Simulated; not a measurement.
BaO (CsCl type), relaxed with r2SCAN in a PAW code. It is cubic, Pm-3m (No. 221); conventional cell a = 3.319 Å, 18.28 Å³ an atom. Around Ba lie 8 O at 2.87 Å; around O lie 8 Ba at 2.87 Å.

The axes x, y and z are those of this cell:
```
CELL_PARAMETERS angstrom
3.31891 0.00000 0.00000
0.00000 3.31891 0.00000
0.00000 0.00000 3.31891
ATOMIC_POSITIONS crystal
Ba 0.00000 0.00000 0.00000
O 0.50000 0.50000 0.50000
```

Unstrained: With PBE the gap is 1.858 eV and direct, at Γ. The r2SCAN gap is direct at Γ: 2.275 eV. The HSE06 gap is direct at Γ: 3.175 eV. Meshes: PBE 8×8×8, r2SCAN 8×8×8, HSE06 6×6×6. Strains are changes of length per length, and xy shears are angles. After each strain the atoms were relaxed again with r2SCAN within the symmetry that the strain leaves, so tilts or polar shifts that break it weren't tested; points keep the names that they have in the unstrained zone. No spin polarisation and no zero-point or thermal motion; the cell was built from a prototype and may be hypothetical.

**Question.** Estimate what biaxial -3.88 % in x and y, z held does to the gap.

**Answer.** PBE: the gap goes from 1.858 to 1.709 eV (-0.149 eV); with r2SCAN the top three valence levels at Γ, degenerate before, become 2+1 from the top over 167 meV. r2SCAN: the gap goes from 2.275 to 2.144 eV (-0.131 eV). HSE06: the gap goes from 3.175 to 3.044 eV (-0.131 eV). The r2SCAN energy rises by 48.1 meV an atom.

**Question.** Apply xy shear, engineering strain (angle) +4.36 %. How far does the gap move, against the unstrained cell?

**Answer.** PBE: the gap goes from 1.858 to 1.821 eV (-0.037 eV); with r2SCAN the top three valence levels at Γ, degenerate before, become 1+1+1 from the top over 92 meV. r2SCAN: the gap goes from 2.275 to 2.238 eV (-0.037 eV). HSE06: the gap goes from 3.175 to 3.146 eV (-0.029 eV). The r2SCAN energy rises by 0.0 meV an atom.

**Question.** Estimate what uniaxial -4.81 % along x, other directions held does to the gap.

**Answer.** PBE: the gap goes from 1.858 to 1.633 eV (-0.225 eV); with r2SCAN the top three valence levels at Γ, degenerate before, become 1+2 from the top over 236 meV. r2SCAN: the gap goes from 2.275 to 2.059 eV (-0.216 eV). HSE06: the gap goes from 3.175 to 2.963 eV (-0.212 eV). The r2SCAN energy rises by 35.8 meV an atom.

The runs are scalar-relativistic, without spin-orbit coupling.

The meshes of the hybrids are coarse, so their gaps aren't converged to the digits shown.

The splittings at Γ are without spin-orbit coupling, which regroups them where it is of like size or larger.

Timing: 15 timed runs behind this (inputs of 2 atoms) needed 0.77 s to 2.5 min of wall time each (median 6.6 s), on 2 to 4 threads (processor not recorded). For example: PBE single point (3 runs), 0.77 to 0.98 s each on 4 threads; r2SCAN single point (4 runs), 1.8 to 6.6 s each on 2 to 4 threads; PBE band structure, 4.6 s on 2 threads; PBE relaxation, 20 s on 2 threads; r2SCAN relaxation, 24 s on 2 threads; HSE06 single point (4 runs), 22 s to 2.5 min each on 2 to 4 threads. Launch command of the longest: `dft run input.yaml --threads 2 --pin off --max-ram 2211MiB --backend cpu --events-out ev --progress --plain --runs-dir out`. The times give a sense of scale, and aren't a controlled comparison. The program was a development build.
